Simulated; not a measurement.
An input:

```yaml
crystal:
  lattice:
    - [0.0, 2.9580223088, 2.9580223088]
    - [2.9580223088, 0.0, 2.9580223088]
    - [2.9580223088, 2.9580223088, 0.0]
  atoms:
    - { symbol: Nb, position: [0.125, 0.125, 0.125] }
    - { symbol: Nb, position: [0.875, 0.875, 0.875] }
hamiltonian:
  xc: pbe
  pseudopotentials:
    kind: paw_fr
    paw:
      Nb: "pseudopotentials/Nb.paw"
basis:
  ecutwfc: 420
  fft_grid_basis: typed
kpoints:
  mp_grid: { grid: [9, 9, 9], shift: [0, 0, 0] }
magnetization:
  noncollinear: true
  spin_orbit: true
scf:
  occupations: { method: fermi_dirac, width: 0.1 }
```

Terminal output

```
Engine: dft, x86_64-unknown-linux-gnu
Pseudopotentials: kind: paw_fr
Pseudopotential: Nb, paw_fr, valence charge 13, recommended cutoff 420 eV (normal) 
Functional definition: PBE
  parameter kappa = 0.804
  parameter beta = 0.06672455060314922
  exchange = pbe_x(kappa = kappa, mu = beta*pi^2/3)
  correlation = pbe_c(beta = beta)
non-collinear run that drives no moment, with spin-orbit: no starting moment large enough to seed its density (crystal.atoms[].spin), no starting occupations that ask for one, no magnetisation constraint and no magnetic field, so the semilocal B_xc is pinned to zero
Crystal: 2 atoms, lattice volume = 51.765 Å³
Basis set: ecut = 420 eV, 965 PW (Γ)
Bands: 34, of which v1, the nominal top of the filled ones, is band 26 counted from 1 (25 counted from 0)
Symmetry: 48 space group operations + 48 with time reversal
Magnetic group: BNS 227.129 (UNI 1631), of the structure as read, at distance tolerance 3.7e-5 Å
k-points: 35 of 729
Projection manifold: j_resolved (fully-relativistic pseudo-atomic orbitals)
Non-local potential: Nb, projectors of the file, l = 0: 3, l = 1: 4, l = 2: 4, l = 3: 2
PAW form: soft (Blöchl's): semilocal exchange-correlation on the pseudo side does not see the compensation charge
PAW one-centre angular grid: Nb, 590 points (default); XC on 64 Gauss nodes
Initial density: superposition of atomic densities (chi_scale 0.1, normalization cell)
Initial wavefunctions: pseudopotential atomic-orbital guess
Functional: x = pbe(κ = 0.804, μ = 0.2195149727645171), c = pbe(β = 0.06672455060314922)
SCF iter   1: F=—  HF=-9101.712473 eV  |F-HF|=—  |Δ(HF+E_count)|=         —  Δρ=3.86e-2  dr2=6.25e-1  dr2_m=0.00e0 (ungated)  ethr=3.10e-3  |M|=0.00e0 ∫|m|=0.00e0 μB  |m|>n=0.0e0 m-floor=0.0e0 τ_xc=0.0e0  β_m=0.30  ⟨swp⟩=5.6  Hψ=2697  notcnv=0
spin=Noncollinear: Kerker preconditioning applied to the charge; magnetization (m_x, m_y, m_z) channels mix plain (no charge-response kernel on spin).
SCF iter   2: F=—  HF=-9101.614770 eV  |F-HF|=—  |Δ(HF+E_count)|=   9.77e-2  Δρ=2.83e-2  dr2=3.07e-1  dr2_m=0.00e0 (ungated)  ethr=2.40e-3  |M|=0.00e0 ∫|m|=0.00e0 μB  |m|>n=0.0e0 m-floor=0.0e0 τ_xc=0.0e0  β_m=0.65  ⟨swp⟩=2.0  Hψ=810  notcnv=0
SCF iter   3: F=—  HF=-9101.553838 eV  |F-HF|=—  |Δ(HF+E_count)|=   6.09e-2  Δρ=4.94e-3  dr2=8.54e-3  dr2_m=0.00e0 (ungated)  ethr=1.18e-3  |M|=0.00e0 ∫|m|=0.00e0 μB  |m|>n=0.0e0 m-floor=0.0e0 τ_xc=0.0e0  β_m=0.82  ⟨swp⟩=2.5  Hψ=1114  notcnv=0
SCF iter   4: F=—  HF=-9101.554142 eV  |F-HF|=—  |Δ(HF+E_count)|=   3.03e-4  Δρ=1.09e-3  dr2=5.20e-4  dr2_m=0.00e0 (ungated)  ethr=3.28e-5  |M|=0.00e0 ∫|m|=0.00e0 μB  |m|>n=0.0e0 m-floor=0.0e0 τ_xc=0.0e0  β_m=0.91  ⟨swp⟩=2.7  Hψ=1080  notcnv=0
SCF iter   5: F=—  HF=-9101.554072 eV  |F-HF|=—  |Δ(HF+E_count)|=   7.00e-5  Δρ=1.83e-4  dr2=2.47e-5  dr2_m=0.00e0 (ungated)  ethr=2.00e-6  |M|=0.00e0 ∫|m|=0.00e0 μB  |m|>n=0.0e0 m-floor=0.0e0 τ_xc=0.0e0  β_m=0.96  ⟨swp⟩=2.1  Hψ=987  notcnv=0
SCF iter   6: F=—  HF=-9101.554076 eV  |F-HF|=—  |Δ(HF+E_count)|=   4.36e-6  Δρ=5.30e-5  dr2=2.52e-6  dr2_m=0.00e0 (ungated)  ethr=9.48e-8  |M|=0.00e0 ∫|m|=0.00e0 μB  |m|>n=0.0e0 m-floor=0.0e0 τ_xc=0.0e0  β_m=0.98  ⟨swp⟩=1.9  Hψ=759  notcnv=0
SCF iter   7: F=-9101.554077 eV  HF=-9101.554077 eV  |F-HF|=3.90e-8  |Δ(HF+E_count)|=   7.72e-7  Δρ=8.52e-6  dr2=2.69e-8  dr2_m=0.00e0 (ungated)  ethr=3.85e-10  |M|=0.00e0 ∫|m|=0.00e0 μB  |m|>n=0.0e0 m-floor=0.0e0 τ_xc=0.0e0  ⟨swp⟩=1.1  Hψ=1516  notcnv=0
SCF 1 converged in 7 iterations: F = -9101.554077 eV  dr2 = 2.69e-8
SCF converged after 7 iterations
Magnetization: |M| = 0.0000 μB,  M = (+0.0000, +0.0000, +0.0000) μB
Absolute magnetization: 0.0000 μB (∫|m|)
  site 0: m = (+0.0000, +0.0000, +0.0000) μB, |m| = 0.0000 μB  (R = 1.06 Å)
  site 1: m = (+0.0000, +0.0000, +0.0000) μB, |m| = 0.0000 μB  (R = 1.06 Å)
Free energy (F): -9101.554077 eV
Harris-Foulkes:  -9101.554077 eV  (|F-HF|=3.90e-8)
Internal energy: -9101.436436 eV  (E = F + TS)
E sigma→0 (E₀):  -9101.495256 eV
Entropy (-TS):   -0.117641 eV (-58.820 meV/atom)
Fermi energy:    11.265655 eV
--- Per-component energies (eV) ---
  E_band       = -301.170205
  E_kinetic    = 790.590222
  E_local      = -2151.628211  (includes V_loc(G=0)·N_el)
  E_nonlocal   = 248.368457
  E_hartree    = 725.919080
  E_xc         = -347.692225
  E_vxc        = -421.461345  (∫ρ·V_xc dr)
  E_paw        = -6151.157040  (= ΣΔE_a)
  E_vpaw       = -218.876147  (= ΣTr[D̂ρ^β])
  E_aug_tail   = 0.000014  (compensation charges beyond the density's cutoff)
  E_ewald      = -2215.836733
  E_smearing   = -0.117641  (= −TS)
  E_closure    = 0.000000  (closes the sum)
  Σ components = -9101.554077   (vs F -9101.554077, Δ=0.00e0)
```

Launched by

```sh
dft run input.yaml --threads 1 --pin off --max-ram 3584MiB --backend cpu --events-out ev --progress --plain --runs-dir out
```

On 1 thread of Intel(R) Xeon(R) Platinum 8259CL CPU @ 2.50GHz (Skylake/Cascade Lake) (shared host) this took about 11 s of wall time and 9.6 s of CPU time.
